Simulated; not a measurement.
Input and output of a single-point calculation on YOF built on the PbFCl prototype (LDA). The cell was relaxed beforehand with r2SCAN.

Input file:
```yaml
crystal:
  lattice:
    - [3.8659754526, 0.0, 0.0]
    - [0.0, 3.8659754526, 0.0]
    - [0.0, 0.0, 5.4952158659]
  atoms:
    - { symbol: O, position: [0.5, 0.5, 0.0] }
    - { symbol: O, position: [0.0, 0.0, 0.0] }
    - { symbol: "Y", position: [0.5, 0.0, 0.8029226463] }
    - { symbol: "Y", position: [0.0, 0.5, 0.1970773537] }
    - { symbol: F, position: [0.5, 0.0, 0.4011748608] }
    - { symbol: F, position: [0.0, 0.5, 0.5988251392] }
kpoints:
  mp_grid: { grid: [6, 6, 6] }
  band_path:
    path:
      - [0.0, 0.0, 0.0]
      - [0.0, 0.5, 0.0]
      - [0.5, 0.5, 0.0]
      - [0.0, 0.0, 0.5]
      - [0.0, 0.5, 0.5]
      - [0.5, 0.5, 0.5]
      - [0.244792, 0.244792, -0.5]
    npoints: 1
hamiltonian:
  xc: lda
scf:
  occupations: { method: fixed }
  n_extra_bands: 5
output:
  forces: true
  stress: true
  eigenvalues: true
  write_density: true
  write_potential: true
  elf: true
  volumetric_format: npy
```

Command: `dft run input.yaml --threads 2 --pin off --max-ram 20275MiB --backend cpu --events-out ev --progress --plain --runs-dir out`. It took 2.3 s on 2 threads of AMD EPYC 7R13 Processor (Zen 3), on a shared host, load about 3.4 per core; peak host memory 0.6 GiB.

What the program printed (shortened):
```
Functional definition: SPW92
Crystal: 6 atoms, lattice volume = 82.130 Å³
Basis set: ecut = 420 eV, 1627 PW (Γ)
Bands: 29, of which v1, the nominal top of the filled ones, is band 24 counted from 1 (23 counted from 0)
Symmetry: 16 space group operations
Space group: P4/nmm (ITA 129)
k-points: 40 of 216
SCF iter   1: HF=-10201.822826 eV  Δρ=2.02e-2  dr2=2.84e-1
SCF iter   2: HF=-10201.754640 eV  Δρ=6.56e-3  dr2=1.27e-2
SCF iter   3: HF=-10201.751319 eV  Δρ=2.46e-3  dr2=2.57e-3
SCF iter   4: HF=-10201.750718 eV  Δρ=8.58e-4  dr2=4.17e-4
SCF iter   5: HF=-10201.750621 eV  Δρ=1.56e-4  dr2=2.60e-5
SCF iter   6: HF=-10201.750621 eV  Δρ=3.95e-5  dr2=1.46e-6
SCF iter   7: HF=-10201.750621 eV  Δρ=6.15e-6  dr2=4.63e-8
SCF 1 converged in 7 iterations: F = -10201.750621 eV  dr2 = 4.63e-8
Free energy (F): -10201.750621 eV
Fermi energy:    7.178773 eV
--- Forces (eV/Å), atoms counted from 1 ---
  atom   1  O       0.00000      0.00000      0.00000
  atom   2  O       0.00000      0.00000      0.00000
  atom   3  Y       0.00000      0.00000      0.15449
  atom   4  Y       0.00000      0.00000    -0.15449
  atom   5  F       0.00000      0.00000      0.20951
  atom   6  F       0.00000      0.00000    -0.20951
--- Stress (GPa, compression-positive) ---
       -6.046146       0.000000       0.000000
        0.000000      -6.046146       0.000000
        0.000000       0.000000      -7.163483
  P = ⅓ Tr σ = -6.4186 GPa (-64.186 kbar)
```

Levels at the listed points, from bands.tsv (eV from the Fermi energy, bands near the gap, counted from 0):
```tsv
# k_distance	band_19	band_20	band_21	band_22	band_23	band_24	band_25	band_26	band_27
# fermi_ev = 7.178773
# [0, 0, 0] at k_distance = 0.000000
# [0, 0.5, 0] at k_distance = 0.812626
# [0.5, 0.5, 0] at k_distance = 1.625252
# [0, 0, 0.5] at k_distance = 2.908825
# [0, 0.5, 0.5] at k_distance = 3.721451
# [0.5, 0.5, 0.5] at k_distance = 4.534077
# [0.244792, 0.244792, -0.5] at k_distance = 5.819155
# levels_relative_to = fermi_ev
0.000	-2.293	-2.011	-1.849	-0.226	-0.226	4.637	5.699	6.070	7.560
0.813	-1.713	-1.687	-1.687	-0.869	-0.869	5.670	5.670	7.181	7.181
1.625	-2.398	-0.518	-0.518	-0.378	-0.378	6.060	6.060	6.431	6.431
2.909	-1.941	-1.941	-1.690	-0.088	-0.088	5.865	6.112	6.858	7.312
3.721	-1.376	-1.311	-1.311	-0.851	-0.851	5.990	5.990	7.058	7.058
4.534	-1.666	-0.542	-0.542	-0.516	-0.516	6.370	6.370	6.606	6.606
5.819	-1.583	-1.537	-1.075	-1.062	0.036	5.872	6.497	6.841	7.379
```
In order the rows are Γ, X, M, Z, R, A, A–Z (0.51).

Planar averages along the third cell vector, from rho_z.tsv and v_z.tsv (valence density with its augmentation; electrostatic potential energy of an electron, of which only differences have a meaning):
```tsv
z (Å)	ρ (e/Å³)	v_es (eV)
0.00	1.026	1.08
0.41	0.718	2.02
0.69	0.583	2.66
1.10	0.552	1.22
1.37	0.498	2.11
1.79	0.429	4.55
2.20	0.648	6.90
2.47	0.492	8.83
2.88	0.384	9.78
3.16	0.602	7.76
3.57	0.510	5.35
3.98	0.448	3.08
4.26	0.533	1.42
4.67	0.571	2.05
4.95	0.622	2.46
5.36	0.979	1.26
```

The LDA gap is indirect, 4.60 eV (A–Z (0.51 of the way from A) to Γ), below the direct gap of 4.86 eV at Γ. The mean pressure at these positions is -6.42 GPa, compression counted positive. The largest force is 0.21 eV/Å.

No spin polarisation. The prototype was imposed, so other structures may be more stable.
